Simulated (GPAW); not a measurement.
PdAu in GPAW: convergence with density grid spacing (A)

Crystal: PdAu.

```
Pd Au
1.0
     0.00000    2.43460    2.43460
     2.43460    0.00000    2.43460
     2.43460    2.43460    0.00000
Pd Au
1 1
Direct
  0.00000 0.00000 0.00000
  0.50000 0.50000 0.50000
```

The cell was built by a generator and needn't be a form met in nature.

* Program: GPAW 26.7.0
* Task: convergence study
* Functional: PBE
* Potentials or basis: GPAW PAW data sets (gpaw-data 1.2.1)
* Cutoff: 600 eV
* Basis: pw
* Grid spacing: 0.24 Å
* k mesh: 9 × 9 × 9
* Occupations: fermi-dirac, width 0.05 eV
* Spin: no spin polarisation

These are the settings of the first run; the series varies density grid spacing (A), with any setting tied to it.

Hardware: 1 thread of Arm Neoverse V1 (shared host).

| density grid spacing (A) | energy less the tightest run, at zero smearing (meV/atom) | SCF cycles | CPU time (s) | peak memory (GiB) |
| --- | --- | --- | --- | --- |
| 0.24 | -0.20 | 10 | 13 | 0.14 |
| 0.2 | 0.07 | 10 | 19 | 0.15 |
| 0.17 | 0.03 | 10 | 25 | 0.15 |
| 0.15 | 0.02 | 10 | 29 | 0.17 |
| 0.13 | 0.01 | 10 | 40 | 0.18 |
| 0.11 | 0.00 | 10 | 41 | 0.22 |
| 0.09 | 0.00 | 10 | 100 | 0.32 |

Against the tightest run, the energy stays within 1 meV/atom from 0.24 on. The tightest run that finished is the yardstick and may itself not be fully converged.

 The run has no spin-orbit coupling, so splittings on Au are missing.
